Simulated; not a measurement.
The cell is ZrGe2As4 as a MoSi2N4-type monolayer; cell and atoms were relaxed with r2SCAN. In-plane lattice: a = 3.843 Å, b = 3.843 Å, γ = 120.0°; thickness between the outer nuclei 10.01 Å. Zr is surrounded by 6 As at 2.70 Å; As is surrounded by 1 Ge at 2.39 Å and 3 Zr at 2.70 Å; Ge is surrounded by 4 As at 2.39–2.47 Å; As is surrounded by 3 Ge at 2.47 Å.

```xyz
7
Lattice="3.8435 0.0000 0.0000 -1.9217 3.3286 0.0000 0.0000 0.0000 43.4776" Properties=species:S:1:pos:R:3 pbc="T T F"
Zr    0.0000    0.0000   13.0000
As    0.0000    2.2190   14.5408
As    1.9217    1.1095   11.4592
Ge    0.0000    2.2190   16.9269
Ge    1.9217    1.1095    9.0731
As    1.9217    1.1095   18.0068
As    0.0000    2.2190    7.9932
```
Periodic in the plane only; c spans the vacuum.

The questions ask for values computed with an electronic-structure code on this geometry. All values are calculated for a non-magnetic cell, which may be hypothetical.

Given (12×12×1 mesh): With PBE the bands overlap by 0.75 eV (counted from 1, band 50 peaks at K–Γ (0.90 of the way from K) and band 51 bottoms out at M): no gap.

(1) Estimate the gap with PBE+SOC on 12×12×1.

(2) Estimate the gap with r2SCAN on 12×12×1.

(3) What do these levels agree on?

Answers

(1) With PBE+SOC the bands overlap by 0.73 eV (counted from 1, band 100 peaks at Γ and band 101 bottoms out at M): no gap.

(2) With r2SCAN the bands overlap by 0.89 eV (counted from 1, band 50 peaks at Γ and band 51 bottoms out at M): no gap.

(3) No level opens a gap, but no hybrid is among them, and semilocal functionals can close a real gap.

Only the levels marked +SOC include spin-orbit coupling.

Overlapping bands make a metal at that level, for which these meshes are coarse; small forces, stresses and energy differences are uncertain.

Timing: 5 timed runs behind this (inputs of 7 atoms) needed 20 s to 2.8 min of wall time each (median 1.7 min), on 4 threads of Arm Neoverse V1. Of these: PBE band structure, 20 s; r2SCAN single point, 30 s; PBE relaxation, 1.7 min; r2SCAN relaxation, 2.2 min. Launch command: `dft run input.yaml --threads 4 --pin off --max-ram 5529MiB --backend cpu --events-out ev --progress --plain --runs-dir out`. This isn't a like-for-like benchmark. The hosts were shared, and the program was a development build.
